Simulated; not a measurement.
# AlP: a short molecular-dynamics run

Aim: set AlP (a slab, 8 atoms, not relaxed) in motion for 40 steps of 1.5 fs at constant energy, with velocities drawn for 300 K, and see how temperature, energy and positions respond.

All numbers below are computed with an electronic-structure code (DFT PBE, plane waves, PAW, scalar-relativistic, no spin polarisation).

## 1. The starting structure

The cell holds 8 atoms (Al4P4): a = 3.844 Å, b = 3.843 Å, c = 23.131 Å, α = 90.00°, β = 90.00°, γ = 60.01°.

Coordinates:

```cif
data_structure
_symmetry_space_group_name_H-M 'P 1'
_symmetry_Int_Tables_number 1
_cell_length_a 3.8436
_cell_length_b 3.8430
_cell_length_c 23.1307
_cell_angle_alpha 90.000
_cell_angle_beta 90.000
_cell_angle_gamma 60.013
_cell_volume 295.93
loop_
_atom_site_label
_atom_site_type_symbol
_atom_site_fract_x
_atom_site_fract_y
_atom_site_fract_z
_atom_site_occupancy
Al1 Al 0.05579 0.17799 0.04531 1
Al2 Al 0.46111 0.44529 0.18913 1
Al3 Al 0.77620 0.78845 0.32620 1
Al4 Al 0.18288 0.08900 0.45432 1
P1 P 0.48742 0.41555 0.08486 1
P2 P 0.85523 0.74582 0.22629 1
P3 P 0.09063 0.13214 0.35709 1
P4 P 0.33586 0.53731 0.49677 1
```

## 2. The run

Contents of input.yaml:

```yaml
crystal:
  lattice:
    - [3.843594, 0.0, 0.0]
    - [1.920743, 3.328618, 0.0]
    - [0.0, 0.0, 23.130683]
  atoms:
    - { symbol: Al, position: [0.055791, 0.177991, 0.045306] }
    - { symbol: Al, position: [0.461113, 0.445295, 0.189127] }
    - { symbol: Al, position: [0.776201, 0.788449, 0.326197] }
    - { symbol: Al, position: [0.182885, 0.088996, 0.454317] }
    - { symbol: P, position: [0.487418, 0.415548, 0.084862] }
    - { symbol: P, position: [0.855235, 0.74582, 0.226289] }
    - { symbol: P, position: [0.090629, 0.132141, 0.357087] }
    - { symbol: P, position: [0.335861, 0.53731, 0.496771] }
kpoints:
  mp_grid: { grid: [4, 4, 1] }
magnetization:
  spin_polarized: false
scf:
  occupations: { method: gaussian, width: 0.1 }
hamiltonian:
  pseudopotentials: { kind: paw }
  xc: pbe
basis:
  ecutwfc: 420
md:
  timestep: 1.5
  n_steps: 40
  ensemble: nve
  temperature: 300.0
  initial_velocities: maxwell_boltzmann
  seed: 218588
```

On the command line:

```bash
dft run input.yaml --threads 2 --pin off --max-ram 2560MiB --backend cpu --events-out ev --progress --plain --runs-dir out
```

Log:

```text
Warning: md: disabling space-group detection — thermal motion breaks the input geometry's symmetry, so no spatial operation reduces the k-mesh or symmetrises the density; time reversal is kept, so that k and −k are solved as one point where they differ and the mesh holds both, and exact exchange and, on two spinor components, a DFT+U term hold to it where the run has them: on two components no moment then forms, and a state that bears one, which a typed moment (crystal.atoms[].spin; refused beside efield: under a hybrid functional) reaches, can lie lower, under hf by electronvolts; crystal.symmetry.detect: false (a key that needs symmetry detection or time reversal refuses this as the deck is read) with time_reversal: false beside it drops time reversal too
Warning: RAYON_NUM_THREADS=2 ignored (pool sized by the plan → 2); use --threads N
Engine: dft, aarch64-unknown-linux-gnu
Pseudopotentials: kind: paw
Pseudopotential: Al, paw, valence charge 3, recommended cutoff 420 eV (normal), Al.paw
Pseudopotential: P, paw, valence charge 5, recommended cutoff 420 eV (normal), P.paw
Functional definition: PBE
  parameter kappa = 0.804
  parameter beta = 0.06672455060314922
  exchange = pbe_x(kappa = kappa, mu = beta*pi^2/3)
  correlation = pbe_c(beta = beta)
Crystal: 8 atoms, lattice volume = 295.931 Å³
Basis set: ecut = 420 eV, 5749 PW (Γ), exchange–correlation on 54×54×320 points (8 copies of the dense FFT grid, shifted against one another)
Bands: 24, of which v1, the nominal top of the filled ones, is band 16 counted from 1 (15 counted from 0)
Symmetry: 1 space group operations
k-points: 10 of 16 (time reversal used)
Non-local potential: Al, projectors of the file, l = 0: 2, l = 1: 2, l = 2: 1
Non-local potential: P, projectors of the file, l = 0: 2, l = 1: 2, l = 2: 2
PAW form: soft (Blöchl's): semilocal exchange-correlation on the pseudo side does not see the compensation charge
PAW one-centre angular grid: Al, 110 points (default); XC on 64 Gauss nodes
PAW one-centre angular grid: P, 110 points (default); XC on 64 Gauss nodes
Initial density: superposition of atomic densities (neutral atoms: chi_scale 0, normalization atom), corrected by the library's trained network
Initial wavefunctions: pseudopotential atomic-orbital guess
Functional: x = pbe(κ = 0.804, μ = 0.2195149727645171), c = pbe(β = 0.06672455060314922)
SCF iter   1: F=—  HF=-5173.567414 eV  |F-HF|=—  |Δ(HF+E_count)|=         —  Δρ=1.03e-2  dr2=1.04e1  ethr=1.77e-3  ⟨swp⟩=11.4  Hψ=1910  notcnv=0
preconditioner: auto → LDOS  [insulator: Δε(μ)=0.182 eV  Ē_g=7.938 eV  σ=0.100 eV  W_gap=0.80  n_scr=12 (ndim 8)  ℏωp=12.2 eV  f_vac=0.374  D(μ)=0.78/eV (n_scr^D=4)  ε∞_Penn≈3.4  β→1.0]
SCF iter   2: F=—  HF=-5176.372942 eV  |F-HF|=—  |Δ(HF+E_count)|=    2.81e0  Δρ=3.25e-2  dr2=1.20e2  ethr=1.77e-3  ⟨swp⟩=3.9  Hψ=454  notcnv=0  defer=28  recentre
SCF iter   3: F=—  HF=-5173.284586 eV  |F-HF|=—  |Δ(HF+E_count)|=    3.09e0  Δρ=8.58e-3  dr2=8.39e0  ethr=1.77e-3  ⟨swp⟩=3.3  Hψ=446  notcnv=0  defer=4
SCF iter   4: F=—  HF=-5173.308346 eV  |F-HF|=—  |Δ(HF+E_count)|=   2.38e-2  Δρ=1.12e-2  dr2=1.20e1  ethr=1.77e-3  ⟨swp⟩=1.7  Hψ=333  notcnv=0  defer=19
SCF iter   5: F=—  HF=-5173.156404 eV  |F-HF|=—  |Δ(HF+E_count)|=   1.52e-1  Δρ=4.04e-3  dr2=3.48e-1  ethr=1.77e-3  ⟨swp⟩=1.3  Hψ=292  notcnv=0  defer=18
SCF iter   6: F=—  HF=-5173.136084 eV  |F-HF|=—  |Δ(HF+E_count)|=   2.03e-2  Δρ=2.51e-3  dr2=1.88e-1  ethr=1.09e-3  ⟨swp⟩=1.1  Hψ=249  notcnv=0  defer=17
SCF iter   7: F=—  HF=-5173.176219 eV  |F-HF|=—  |Δ(HF+E_count)|=   4.01e-2  Δρ=7.62e-3  dr2=4.73e0  ethr=5.86e-4  ⟨swp⟩=2.1  Hψ=237  notcnv=0  defer=17  recentre
SCF iter   8: F=—  HF=-5173.137459 eV  |F-HF|=—  |Δ(HF+E_count)|=   3.88e-2  Δρ=2.18e-3  dr2=3.63e-1  ethr=5.86e-4  ⟨swp⟩=1.0  Hψ=320  notcnv=0  defer=17
SCF iter   9: F=—  HF=-5173.126199 eV  |F-HF|=—  |Δ(HF+E_count)|=   1.13e-2  Δρ=1.32e-3  dr2=1.09e-1  ethr=5.86e-4  ⟨swp⟩=1.0  Hψ=219  notcnv=0  defer=17
SCF iter  10: F=—  HF=-5173.124046 eV  |F-HF|=—  |Δ(HF+E_count)|=   2.15e-3  Δρ=9.79e-4  dr2=7.16e-2  ethr=3.42e-4  ⟨swp⟩=1.0  Hψ=219  notcnv=0  defer=17
SCF iter  11: F=—  HF=-5173.122689 eV  |F-HF|=—  |Δ(HF+E_count)|=   1.36e-3  Δρ=8.07e-4  dr2=2.61e-2  ethr=2.24e-4  ⟨swp⟩=1.0  Hψ=219  notcnv=0  defer=17
SCF iter  12: F=—  HF=-5173.122196 eV  |F-HF|=—  |Δ(HF+E_count)|=   4.94e-4  Δρ=3.29e-4  dr2=1.34e-3  ethr=8.16e-5  ⟨swp⟩=1.0  Hψ=258  notcnv=0  defer=19
SCF iter  13: F=—  HF=-5173.122072 eV  |F-HF|=—  |Δ(HF+E_count)|=   1.24e-4  Δρ=1.26e-4  dr2=2.82e-4  ethr=4.20e-6  ⟨swp⟩=1.4  Hψ=226  notcnv=0  defer=19
SCF iter  14: F=—  HF=-5173.122060 eV  |F-HF|=—  |Δ(HF+E_count)|=   1.15e-5  Δρ=6.96e-5  dr2=3.20e-4  ethr=8.81e-7  ⟨swp⟩=1.3  Hψ=222  notcnv=0  defer=19
SCF iter  15: F=—  HF=-5173.122059 eV  |F-HF|=—  |Δ(HF+E_count)|=   9.82e-7  Δρ=5.11e-5  dr2=1.80e-4  ethr=8.81e-7  ⟨swp⟩=1.0  Hψ=219  notcnv=0  defer=19
SCF iter  16: F=—  HF=-5173.122058 eV  |F-HF|=—  |Δ(HF+E_count)|=   1.19e-6  Δρ=1.15e-5  dr2=8.56e-6  ethr=5.64e-7  ⟨swp⟩=1.1  Hψ=220  notcnv=0  defer=19
SCF iter  17: F=—  HF=-5173.122003 eV  |F-HF|=—  |Δ(HF+E_count)|=   5.52e-5  Δρ=3.85e-6  dr2=6.49e-7  ethr=2.67e-8  ⟨swp⟩=1.5  Hψ=253  notcnv=0  defer=19
SCF iter  18: F=—  HF=-5173.122022 eV  |F-HF|=—  |Δ(HF+E_count)|=   1.86e-5  Δρ=1.40e-6  dr2=7.14e-8  ethr=2.03e-9  ⟨swp⟩=1.9  Hψ=255  notcnv=0  defer=19
SCF iter  19: F=-5173.122022 eV  HF=-5173.122022 eV  |F-HF|=1.20e-9  |Δ(HF+E_count)|=   1.51e-9  Δρ=5.99e-7  dr2=2.16e-9  ethr=2.50e-11  ⟨swp⟩=4.2  Hψ=1037  notcnv=0
SCF 1 converged in 19 iterations: F = -5173.122022 eV  dr2 = 2.16e-9
md step     0: t =     0.00 fs  T =   300.0 K  F+E_penalty+E_count = -5173.12202156 eV  E_kin = 0.271446 eV  conserved = -5172.85057556 eV  (19 SCF iters)
Initial density: handed on by an earlier stage of this run
Initial wavefunctions: those handed on with the density
iter 1 solved again at ethr=1.45e-5 eV; its pass at ethr=3.10e-3 eV (dr2=4.63e-3 eV) is discarded
SCF iter   1: F=—  HF=-5173.151742 eV  |F-HF|=—  |Δ(HF+E_count)|=         —  Δρ=5.08e-4  dr2=5.21e-3  ethr=1.45e-5  ⟨swp⟩=2.5  Hψ=1799  notcnv=0
preconditioner: auto → LDOS  [metal: Δε(μ)=0.060 eV  Ē_g=7.812 eV  σ=0.100 eV  W_gap=0.30  n_scr=12 (ndim 8)  ℏωp=12.2 eV  f_vac=0.374  D(μ)=7.14/eV (n_scr^D=56)  β→1.0]
SCF iter   2: F=—  HF=-5173.151677 eV  |F-HF|=—  |Δ(HF+E_count)|=   6.47e-5  Δρ=2.86e-4  dr2=1.06e-3  ethr=1.45e-5  ⟨swp⟩=2.4  Hψ=351  notcnv=0
SCF iter   3: F=—  HF=-5173.151524 eV  |F-HF|=—  |Δ(HF+E_count)|=   1.53e-4  Δρ=1.21e-4  dr2=3.35e-4  ethr=3.30e-6  ⟨swp⟩=2.1  Hψ=361  notcnv=0
SCF iter   4: F=—  HF=-5173.151492 eV  |F-HF|=—  |Δ(HF+E_count)|=   3.18e-5  Δρ=4.97e-5  dr2=3.93e-5  ethr=1.05e-6  ⟨swp⟩=1.7  Hψ=288  notcnv=0
SCF iter   5: F=—  HF=-5173.151431 eV  |F-HF|=—  |Δ(HF+E_count)|=   6.12e-5  Δρ=1.65e-5  dr2=7.34e-6  ethr=1.23e-7  ⟨swp⟩=2.4  Hψ=370  notcnv=0
SCF iter   6: F=—  HF=-5173.151443 eV  |F-HF|=—  |Δ(HF+E_count)|=   1.23e-5  Δρ=8.14e-6  dr2=1.10e-6  ethr=2.29e-8  ⟨swp⟩=1.3  Hψ=243  notcnv=0
SCF iter   7: F=—  HF=-5173.151443 eV  |F-HF|=—  |Δ(HF+E_count)|=   2.99e-8  Δρ=3.15e-6  dr2=1.87e-7  ethr=3.43e-9  ⟨swp⟩=2.0  Hψ=374  notcnv=0
SCF iter   8: F=—  HF=-5173.151443 eV  |F-HF|=—  |Δ(HF+E_count)|=   1.09e-8  Δρ=1.13e-6  dr2=2.86e-8  ethr=5.84e-10  ⟨swp⟩=1.7  Hψ=311  notcnv=0
SCF iter   9: F=—  HF=-5173.151443 eV  |F-HF|=—  |Δ(HF+E_count)|=   1.45e-9  Δρ=8.09e-7  dr2=1.44e-8  ethr=2.50e-11  ⟨swp⟩=5.0  Hψ=880  notcnv=0
SCF iter  10: F=-5173.151443 eV  HF=-5173.151443 eV  |F-HF|=5.78e-9  |Δ(HF+E_count)|=   1.10e-9  Δρ=5.79e-7  dr2=6.84e-9  ethr=2.50e-11  ⟨swp⟩=4.0  Hψ=700  notcnv=0
SCF 2 converged in 10 iterations: F = -5173.151443 eV  dr2 = 6.84e-9
```

## 3. The log goes on

Output, continued:

```text
md step     1: t =     1.50 fs  T =   332.3 K  F+E_penalty+E_count = -5173.15144304 eV  E_kin = 0.300679 eV  conserved = -5172.85076419 eV  (10 SCF iters)
iter 1 solved again at ethr=1.56e-5 eV; its pass at ethr=3.10e-3 eV (dr2=4.98e-3 eV) is discarded
SCF iter   1: F=—  HF=-5173.212147 eV  |F-HF|=—  |Δ(HF+E_count)|=         —  Δρ=5.56e-4  dr2=5.70e-3  ethr=1.56e-5  ⟨swp⟩=2.5  Hψ=1757  notcnv=0
preconditioner: auto → LDOS  [metal: Δε(μ)=0.003 eV  Ē_g=7.807 eV  σ=0.100 eV  W_gap=0.01  n_scr=12 (ndim 8)  ℏωp=12.2 eV  f_vac=0.374  D(μ)=7.33/eV (n_scr^D=56)  β→1.0]
SCF iter   2: F=—  HF=-5173.212042 eV  |F-HF|=—  |Δ(HF+E_count)|=   1.05e-4  Δρ=3.16e-4  dr2=1.22e-3  ethr=1.56e-5  ⟨swp⟩=2.9  Hψ=392  notcnv=0
SCF iter   3: F=—  HF=-5173.211885 eV  |F-HF|=—  |Δ(HF+E_count)|=   1.58e-4  Δρ=1.42e-4  dr2=3.78e-4  ethr=3.81e-6  ⟨swp⟩=2.2  Hψ=368  notcnv=0
SCF iter   4: F=—  HF=-5173.211843 eV  |F-HF|=—  |Δ(HF+E_count)|=   4.14e-5  Δρ=5.79e-5  dr2=3.89e-5  ethr=1.18e-6  ⟨swp⟩=2.3  Hψ=348  notcnv=0
SCF iter   5: F=—  HF=-5173.211772 eV  |F-HF|=—  |Δ(HF+E_count)|=   7.11e-5  Δρ=2.16e-5  dr2=9.10e-6  ethr=1.22e-7  ⟨swp⟩=2.4  Hψ=385  notcnv=0
SCF iter   6: F=—  HF=-5173.211772 eV  |F-HF|=—  |Δ(HF+E_count)|=   5.23e-7  Δρ=1.06e-5  dr2=1.80e-6  ethr=2.85e-8  ⟨swp⟩=1.2  Hψ=254  notcnv=0
SCF iter   7: F=—  HF=-5173.211784 eV  |F-HF|=—  |Δ(HF+E_count)|=   1.25e-5  Δρ=3.82e-6  dr2=2.84e-7  ethr=5.62e-9  ⟨swp⟩=2.2  Hψ=365  notcnv=0
SCF iter   8: F=—  HF=-5173.211784 eV  |F-HF|=—  |Δ(HF+E_count)|=   8.93e-9  Δρ=1.43e-6  dr2=5.34e-8  ethr=8.89e-10  ⟨swp⟩=2.1  Hψ=320  notcnv=0
SCF iter   9: F=—  HF=-5173.211784 eV  |F-HF|=—  |Δ(HF+E_count)|=   3.16e-9  Δρ=1.15e-6  dr2=3.08e-8  ethr=1.67e-10  ⟨swp⟩=1.2  Hψ=265  notcnv=0
SCF iter  10: F=—  HF=-5173.211784 eV  |F-HF|=—  |Δ(HF+E_count)|=   2.61e-9  Δρ=8.17e-7  dr2=1.22e-8  ethr=9.62e-11  ⟨swp⟩=1.2  Hψ=242  notcnv=0
SCF iter  11: F=-5173.211784 eV  HF=-5173.211784 eV  |F-HF|=1.27e-9  |Δ(HF+E_count)|=   2.49e-9  Δρ=2.94e-7  dr2=1.58e-9  ethr=2.50e-11  ⟨swp⟩=5.0  Hψ=839  notcnv=0
SCF 3 converged in 11 iterations: F = -5173.211784 eV  dr2 = 1.58e-9
md step     2: t =     3.00 fs  T =   398.6 K  F+E_penalty+E_count = -5173.21178418 eV  E_kin = 0.360672 eV  conserved = -5172.85111251 eV  (11 SCF iters)
[... from here on, the SCF cycles and remarks between the steps are left out ...]
md step     3: t =     4.50 fs  T =   492.8 K  F+E_penalty+E_count = -5173.29749946 eV  E_kin = 0.445938 eV  conserved = -5172.85156099 eV  (11 SCF iters)
md step     4: t =     6.00 fs  T =   607.1 K  F+E_penalty+E_count = -5173.40140051 eV  E_kin = 0.549358 eV  conserved = -5172.85204273 eV  (11 SCF iters)
md step     5: t =     7.50 fs  T =   733.0 K  F+E_penalty+E_count = -5173.51568657 eV  E_kin = 0.663190 eV  conserved = -5172.85249695 eV  (6 SCF iters)
md step     6: t =     9.00 fs  T =   862.1 K  F+E_penalty+E_count = -5173.63289181 eV  E_kin = 0.780013 eV  conserved = -5172.85287899 eV  (4 SCF iters)
md step     7: t =    10.50 fs  T =   987.4 K  F+E_penalty+E_count = -5173.74660367 eV  E_kin = 0.893441 eV  conserved = -5172.85316313 eV  (4 SCF iters)
md step     8: t =    12.00 fs  T =  1103.6 K  F+E_penalty+E_count = -5173.85188737 eV  E_kin = 0.998545 eV  conserved = -5172.85334235 eV  (6 SCF iters)
md step     9: t =    13.50 fs  T =  1206.9 K  F+E_penalty+E_count = -5173.94542308 eV  E_kin = 1.091998 eV  conserved = -5172.85342498 eV  (5 SCF iters)
md step    10: t =    15.00 fs  T =  1295.3 K  F+E_penalty+E_count = -5174.02540889 eV  E_kin = 1.171980 eV  conserved = -5172.85342928 eV  (12 SCF iters)
md step    11: t =    16.50 fs  T =  1368.1 K  F+E_penalty+E_count = -5174.09130139 eV  E_kin = 1.237922 eV  conserved = -5172.85337929 eV  (5 SCF iters)
md step    12: t =    18.00 fs  T =  1425.9 K  F+E_penalty+E_count = -5174.14346588 eV  E_kin = 1.290166 eV  conserved = -5172.85330038 eV  (5 SCF iters)
md step    13: t =    19.50 fs  T =  1469.4 K  F+E_penalty+E_count = -5174.18279668 eV  E_kin = 1.329580 eV  conserved = -5172.85321656 eV  (5 SCF iters)
md step    14: t =    21.00 fs  T =  1500.0 K  F+E_penalty+E_count = -5174.21035771 eV  E_kin = 1.357210 eV  conserved = -5172.85314773 eV  (4 SCF iters)
md step    15: t =    22.50 fs  T =  1518.5 K  F+E_penalty+E_count = -5174.22709388 eV  E_kin = 1.373994 eV  conserved = -5172.85309983 eV  (5 SCF iters)
md step    16: t =    24.00 fs  T =  1526.0 K  F+E_penalty+E_count = -5174.23377592 eV  E_kin = 1.380748 eV  conserved = -5172.85302770 eV  (6 SCF iters)
md step    17: t =    25.50 fs  T =  1523.4 K  F+E_penalty+E_count = -5174.23138218 eV  E_kin = 1.378422 eV  conserved = -5172.85296063 eV  (6 SCF iters)
md step    18: t =    27.00 fs  T =  1511.6 K  F+E_penalty+E_count = -5174.22076884 eV  E_kin = 1.367765 eV  conserved = -5172.85300426 eV  (7 SCF iters)
md step    19: t =    28.50 fs  T =  1490.4 K  F+E_penalty+E_count = -5174.20168502 eV  E_kin = 1.348535 eV  conserved = -5172.85315014 eV  (6 SCF iters)
md step    20: t =    30.00 fs  T =  1458.3 K  F+E_penalty+E_count = -5174.17279820 eV  E_kin = 1.319470 eV  conserved = -5172.85332823 eV  (10 SCF iters)
md step    21: t =    31.50 fs  T =  1413.6 K  F+E_penalty+E_count = -5174.13251061 eV  E_kin = 1.279058 eV  conserved = -5172.85345278 eV  (7 SCF iters)
md step    22: t =    33.00 fs  T =  1355.5 K  F+E_penalty+E_count = -5174.07998314 eV  E_kin = 1.226508 eV  conserved = -5172.85347481 eV  (6 SCF iters)
md step    23: t =    34.50 fs  T =  1284.6 K  F+E_penalty+E_count = -5174.01577168 eV  E_kin = 1.162373 eV  conserved = -5172.85339886 eV  (6 SCF iters)
md step    24: t =    36.00 fs  T =  1203.1 K  F+E_penalty+E_count = -5173.94185686 eV  E_kin = 1.088606 eV  conserved = -5172.85325126 eV  (6 SCF iters)
md step    25: t =    37.50 fs  T =  1114.5 K  F+E_penalty+E_count = -5173.86140073 eV  E_kin = 1.008394 eV  conserved = -5172.85300701 eV  (7 SCF iters)
md step    26: t =    39.00 fs  T =  1023.6 K  F+E_penalty+E_count = -5173.77885401 eV  E_kin = 0.926161 eV  conserved = -5172.85269341 eV  (7 SCF iters)
md step    27: t =    40.50 fs  T =   936.0 K  F+E_penalty+E_count = -5173.69938584 eV  E_kin = 0.846928 eV  conserved = -5172.85245826 eV  (7 SCF iters)
md step    28: t =    42.00 fs  T =   856.6 K  F+E_penalty+E_count = -5173.62734606 eV  E_kin = 0.775025 eV  conserved = -5172.85232119 eV  (7 SCF iters)
md step    29: t =    43.50 fs  T =   788.8 K  F+E_penalty+E_count = -5173.56591686 eV  E_kin = 0.713705 eV  conserved = -5172.85221236 eV  (6 SCF iters)
md step    30: t =    45.00 fs  T =   736.0 K  F+E_penalty+E_count = -5173.51795510 eV  E_kin = 0.665925 eV  conserved = -5172.85202960 eV  (9 SCF iters)
md step    31: t =    46.50 fs  T =   702.2 K  F+E_penalty+E_count = -5173.48710366 eV  E_kin = 0.635335 eV  conserved = -5172.85176843 eV  (5 SCF iters)
md step    32: t =    48.00 fs  T =   692.2 K  F+E_penalty+E_count = -5173.47784545 eV  E_kin = 0.626353 eV  conserved = -5172.85149290 eV  (5 SCF iters)
md step    33: t =    49.50 fs  T =   711.1 K  F+E_penalty+E_count = -5173.49465693 eV  E_kin = 0.643384 eV  conserved = -5172.85127318 eV  (4 SCF iters)
md step    34: t =    51.00 fs  T =   762.3 K  F+E_penalty+E_count = -5173.54093478 eV  E_kin = 0.689745 eV  conserved = -5172.85119019 eV  (4 SCF iters)
md step    35: t =    52.50 fs  T =   847.1 K  F+E_penalty+E_count = -5173.61779635 eV  E_kin = 0.766482 eV  conserved = -5172.85131471 eV  (4 SCF iters)
md step    36: t =    54.00 fs  T =   963.0 K  F+E_penalty+E_count = -5173.72305134 eV  E_kin = 0.871373 eV  conserved = -5172.85167855 eV  (4 SCF iters)
md step    37: t =    55.50 fs  T =  1103.5 K  F+E_penalty+E_count = -5173.85076134 eV  E_kin = 0.998503 eV  conserved = -5172.85225828 eV  (5 SCF iters)
md step    38: t =    57.00 fs  T =  1258.4 K  F+E_penalty+E_count = -5173.99161752 eV  E_kin = 1.138636 eV  conserved = -5172.85298165 eV  (4 SCF iters)
md step    39: t =    58.50 fs  T =  1415.0 K  F+E_penalty+E_count = -5174.13404842 eV  E_kin = 1.280301 eV  conserved = -5172.85374771 eV  (5 SCF iters)
iter 1 solved again at ethr=4.46e-5 eV; its pass at ethr=3.10e-3 eV (dr2=1.43e-2 eV) is discarded
SCF iter   1: F=—  HF=-5174.267035 eV  |F-HF|=—  |Δ(HF+E_count)|=         —  Δρ=1.16e-3  dr2=1.17e-2  ethr=4.46e-5  ⟨swp⟩=2.1  Hψ=2030  notcnv=0
preconditioner: auto → LDOS  [metal: Δε(μ)=0.055 eV  Ē_g=7.725 eV  σ=0.100 eV  W_gap=0.30  n_scr=12 (ndim 8)  ℏωp=12.2 eV  f_vac=0.367  D(μ)=6.92/eV (n_scr^D=56)  β→1.0]
SCF iter   2: F=—  HF=-5174.266334 eV  |F-HF|=—  |Δ(HF+E_count)|=   7.00e-4  Δρ=7.08e-4  dr2=2.85e-3  ethr=3.65e-5  ⟨swp⟩=2.3  Hψ=379  notcnv=0
SCF iter   3: F=—  HF=-5174.265790 eV  |F-HF|=—  |Δ(HF+E_count)|=   5.45e-4  Δρ=1.64e-4  dr2=1.46e-4  ethr=8.92e-6  ⟨swp⟩=2.0  Hψ=379  notcnv=0
SCF iter   4: F=—  HF=-5174.265769 eV  |F-HF|=—  |Δ(HF+E_count)|=   2.06e-5  Δρ=4.44e-5  dr2=3.48e-5  ethr=4.56e-7  ⟨swp⟩=2.2  Hψ=394  notcnv=0
SCF iter   5: F=—  HF=-5174.265780 eV  |F-HF|=—  |Δ(HF+E_count)|=   1.03e-5  Δρ=2.28e-5  dr2=1.26e-5  ethr=1.09e-7  ⟨swp⟩=1.0  Hψ=240  notcnv=0
SCF iter   6: F=—  HF=-5174.265781 eV  |F-HF|=—  |Δ(HF+E_count)|=   1.36e-6  Δρ=1.03e-5  dr2=1.95e-6  ethr=3.94e-8  ⟨swp⟩=1.1  Hψ=242  notcnv=0
SCF iter   7: F=—  HF=-5174.265787 eV  |F-HF|=—  |Δ(HF+E_count)|=   5.75e-6  Δρ=2.53e-6  dr2=6.93e-8  ethr=6.08e-9  ⟨swp⟩=2.4  Hψ=320  notcnv=0
SCF iter   8: F=—  HF=-5174.265787 eV  |F-HF|=—  |Δ(HF+E_count)|=   2.58e-8  Δρ=9.32e-7  dr2=1.59e-8  ethr=2.17e-10  ⟨swp⟩=2.1  Hψ=373  notcnv=0
SCF iter   9: F=-5174.265787 eV  HF=-5174.265787 eV  |F-HF|=1.71e-9  |Δ(HF+E_count)|=  9.12e-10  Δρ=3.53e-7  dr2=2.24e-9  ethr=2.50e-11  ⟨swp⟩=5.0  Hψ=824  notcnv=0
SCF 41 converged in 9 iterations: F = -5174.265787 eV  dr2 = 2.24e-9
md step    40: t =    60.00 fs  T =  1559.8 K  F+E_penalty+E_count = -5174.26578679 eV  E_kin = 1.411353 eV  conserved = -5172.85443409 eV  (9 SCF iters)
SCF converged after 9 iterations
Free energy (F): -5174.265787 eV
Harris-Foulkes:  -5174.265787 eV  (|F-HF|=1.71e-9)
Internal energy: -5174.232601 eV  (E = F + TS)
E sigma→0 (E₀):  -5174.249194 eV
Entropy (-TS):   -0.033186 eV (-4.148 meV/atom)
Fermi energy:    1.063931 eV
--- Per-component energies (eV) ---
  E_band       = -123.863781
  E_kinetic    = 369.872083
  E_local      = -5758.708433  (includes V_loc(G=0)·N_el)
  E_nonlocal   = 178.854839
  E_hartree    = 2743.300708
  E_xc         = -402.349836
  E_vxc        = -355.117549  (∫ρ·V_xc dr)
  E_paw        = -4147.479292  (= ΣΔE_a)
  E_vpaw       = -45.368280  (= ΣTr[D̂ρ^β])
  E_aug_tail   = 0.000004  (compensation charges beyond the density's cutoff)
  E_ewald      = 1842.277326
  E_smearing   = -0.033186  (= −TS)
  E_closure    = 0.000000  (closes the sum)
  Σ components = -5174.265787   (vs F -5174.265787, Δ=0.00e0)
--- Forces (eV/Å), atoms counted from 1 ---
  atom   1  Al    -1.41939625    -0.35892218    -0.01006890
  atom   2  Al    -0.47256999     0.72876806    -0.00694507
  atom   3  Al    -0.27199791     0.01681746     0.16545655
  atom   4  Al     2.40136385    -1.31904016    -0.88774218
  atom   5  P      1.48994263     0.44573352     0.08790666
  atom   6  P      0.20760803    -0.77323118    -0.01302053
  atom   7  P      0.49077764    -0.07613496     0.40580875
  atom   8  P     -2.42572579     1.33600888     0.25859218
  max |Σ_I F_I| component: 1.25e-5 eV/Å
--- MD trajectory: 40 steps, t = 0.0 → 60.0 fs ---
  final state: T = 1559.8 K   F+E_penalty+E_count = -5174.26578679 eV   E_kin = 1.411353 eV
  conserved energy: peak-to-peak 3.859e-3 eV (4.823e-4 eV/atom) over 60.0 fs
```

Wall time 90 s (2 threads of Arm Neoverse V1, shared host); peak memory 0.44 GiB.

(Continued in part 2 of 2.)
